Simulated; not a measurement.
MnS2:

```
Mn S
1.0
     0.00000    2.85215    2.85215
     2.85215    0.00000    2.85215
     2.85215    2.85215    0.00000
Mn S
1 2
Cartesian
  0.0000 0.0000 0.0000
  1.4261 1.4261 1.4261
  4.2782 4.2782 4.2782
```

Measurements of this composition are mostly on another form, of space group No. 205.

Base run:

| Item | Value |
| --- | --- |
| Program | unnamed code |
| Functional | PBE |
| Potentials or basis | built-in PAW |
| Cutoff | 420 eV (not typed: the program's choice for these potentials) |
| k mesh | 6 × 6 × 6 |
| Occupations | fermi-dirac, width 0.05 eV |
| Spin | collinear spin, ferromagnetic start |
| Starting moments | [4.0, 0.0, 0.0] μB |

Its results: band gap on the k mesh none (metal or under the smearing width); pressure 3.1 GPa; net moment 2.15 μB per cell; site moments Mn +2.41; S -0.18 μB.

The run is repeated on the same cell with these changes: functional from PBE to BLYP. What comes out?

Band gap on the k mesh none (metal or under the smearing width); pressure 9.6 GPa; net moment 1.96 μB per cell; site moments Mn +2.21; S -0.16 μB.

BLYP binds less tightly than PBE, so the same cell stands under more pressure.

Caveats: a cell with one magnetic atom can't hold antiferromagnetic order, which such compounds often take; semilocal functionals often make such compounds metallic where correlation or magnetic order opens a gap, which also shifts bond lengths; the PAW data sets come from PBE, with cores solved anew for the run's functional, which leaves a small shift of forces and pressure (some runs).

Wall times with 3 atoms in the input: BLYP band structure, 5.2 s; PBE band structure, 5.2 s. They ran on 2 threads of Arm Neoverse V2. Launch command: `dft run input.yaml --threads 2 --pin off --max-ram 5632MiB --backend cpu --events-out ev --progress --plain --runs-dir out`. Each time covers all that its run computed. The hosts were shared, and the program was a development build.
